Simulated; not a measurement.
input.yaml

```yaml
crystal:
  lattice:
    - [0.0, 3.1879528176, 3.1879528176]
    - [3.1879528176, 0.0, 3.1879528176]
    - [3.1879528176, 3.1879528176, 0.0]
  atoms:
    - { symbol: Hf, position: [0.125, 0.125, 0.125] }
    - { symbol: Hf, position: [0.875, 0.875, 0.875] }
hamiltonian:
  xc: rpbe
  pseudopotentials:
    kind: paw
    paw:
      Hf: "pseudopotentials/Hf.paw"
basis:
  ecutwfc: 420
  fft_grid_basis: typed
kpoints:
  mp_grid: { grid: [9, 9, 9], shift: [0, 0, 0] }
magnetization:
  spin_polarized: false
scf:
  occupations: { method: fermi_dirac, width: 0.1 }
  lower_state_search: "off"
output:
  stress: true
```

Output

```
Engine: dft, x86_64-unknown-linux-gnu
Pseudopotentials: kind: paw
Pseudopotential: Hf, paw, valence charge 26, recommended cutoff 420 eV (normal) 
Functional definition: RPBE
  parameter kappa = 0.804
  parameter beta = 0.06672455060314922
  exchange = rpbe_x(kappa = kappa, mu = beta*pi^2/3)
  correlation = pbe_c(beta = beta)
Crystal: 2 atoms, lattice volume = 64.799 Å³
Basis set: ecut = 420 eV, 1243 PW (Γ)
Bands: 32, of which v1, the nominal top of the filled ones, is band 26 counted from 1 (25 counted from 0)
Symmetry: 48 space group operations
Space group: Fd-3m (ITA 227), of the structure as read, at distance tolerance 4.0e-5 Å
k-points: 35 of 729
Non-local potential: Hf, projectors of the file, l = 0: 3, l = 1: 2, l = 2: 2, l = 3: 3
PAW form: soft (Blöchl's): semilocal exchange-correlation on the pseudo side does not see the compensation charge
PAW frozen core: Hf, regenerated for the run's functional, and the local potential with it (the file was generated under x = pbe(κ = 0.804, μ = 0.2195149727645171), c = pbe(β = 0.06672455060314922))
PAW one-centre angular grid: Hf, 590 points (default); XC on 64 Gauss nodes
Initial density: superposition of atomic densities (neutral atoms: chi_scale 0, normalization atom), corrected by the library's trained network
Initial wavefunctions: pseudopotential atomic-orbital guess
Functional: x = rpbe, c = pbe(β = 0.06672455060314922)
SCF iter   1: F=—  HF=-31462.233802 eV  |F-HF|=—  |Δ(HF+E_count)|=         —  Δρ=6.39e-3  dr2=3.59e-2  ethr=1.77e-3  ⟨swp⟩=4.5  Hψ=3661  notcnv=0
SCF iter   2: F=—  HF=-31462.223442 eV  |F-HF|=—  |Δ(HF+E_count)|=   1.04e-2  Δρ=2.02e-3  dr2=2.70e-3  ethr=6.91e-5  ⟨swp⟩=2.0  Hψ=1570  notcnv=0
SCF iter   3: F=—  HF=-31462.224423 eV  |F-HF|=—  |Δ(HF+E_count)|=   9.81e-4  Δρ=8.57e-4  dr2=3.70e-4  ethr=5.19e-6  ⟨swp⟩=2.0  Hψ=1792  notcnv=0
SCF iter   4: F=—  HF=-31462.224616 eV  |F-HF|=—  |Δ(HF+E_count)|=   1.93e-4  Δρ=5.14e-4  dr2=9.98e-5  ethr=7.12e-7  ⟨swp⟩=2.1  Hψ=2090  notcnv=0
SCF iter   5: F=—  HF=-31462.224511 eV  |F-HF|=—  |Δ(HF+E_count)|=   1.05e-4  Δρ=2.10e-4  dr2=1.53e-5  ethr=1.92e-7  ⟨swp⟩=2.0  Hψ=2031  notcnv=0
SCF iter   6: F=—  HF=-31462.224508 eV  |F-HF|=—  |Δ(HF+E_count)|=   3.43e-6  Δρ=5.09e-5  dr2=7.72e-7  ethr=2.95e-8  ⟨swp⟩=2.0  Hψ=2043  notcnv=0
SCF iter   7: F=-31462.224509 eV  HF=-31462.224509 eV  |F-HF|=3.54e-9  |Δ(HF+E_count)|=   5.58e-7  Δρ=5.22e-6  dr2=7.80e-9  ethr=1.92e-10  ⟨swp⟩=5.2  Hψ=4899  notcnv=0
SCF 1 converged in 7 iterations: F = -31462.224509 eV  dr2 = 7.80e-9
SCF converged after 7 iterations
Free energy (F): -31462.224509 eV
Harris-Foulkes:  -31462.224509 eV  (|F-HF|=3.54e-9)
Internal energy: -31462.064728 eV  (E = F + TS)
E sigma→0 (E₀):  -31462.144618 eV
Entropy (-TS):   -0.159780 eV (-79.890 meV/atom)
Fermi energy:    12.381316 eV
--- Per-component energies (eV) ---
  E_band       = -315.766700
  E_kinetic    = 854.966462
  E_local      = -13249.516295  (includes V_loc(G=0)·N_el)
  E_nonlocal   = -2491.113903
  E_hartree    = 6130.304321
  E_xc         = -600.528144
  E_vxc        = -531.048016  (∫ρ·V_xc dr)
  E_paw        = -13881.725543  (= ΣΔE_a)
  E_vpaw       = 2840.344653  (= ΣTr[D̂ρ^β])
  E_aug_tail   = -0.000002  (compensation charges beyond the density's cutoff)
  E_ewald      = -8224.079668
  E_core_change = -0.371954  (= ΣΔE_core)
  E_smearing   = -0.159780  (= −TS)
  E_closure    = -0.000000  (closes the sum)
  Σ components = -31462.224509   (vs F -31462.224509, Δ=0.00e0)
--- Stress (GPa, compression-positive) ---
        4.067704      -0.000000       0.000000
        0.000000       4.067704      -0.000000
        0.000000       0.000000       4.067704
  P = ⅓ Tr σ = 4.0677 GPa (40.677 kbar)
```

Time and hardware: the RPBE equation of state behind this (2 atoms in its input) took 1.4 s of wall time on 2 threads (processor not recorded). The program was a development build.
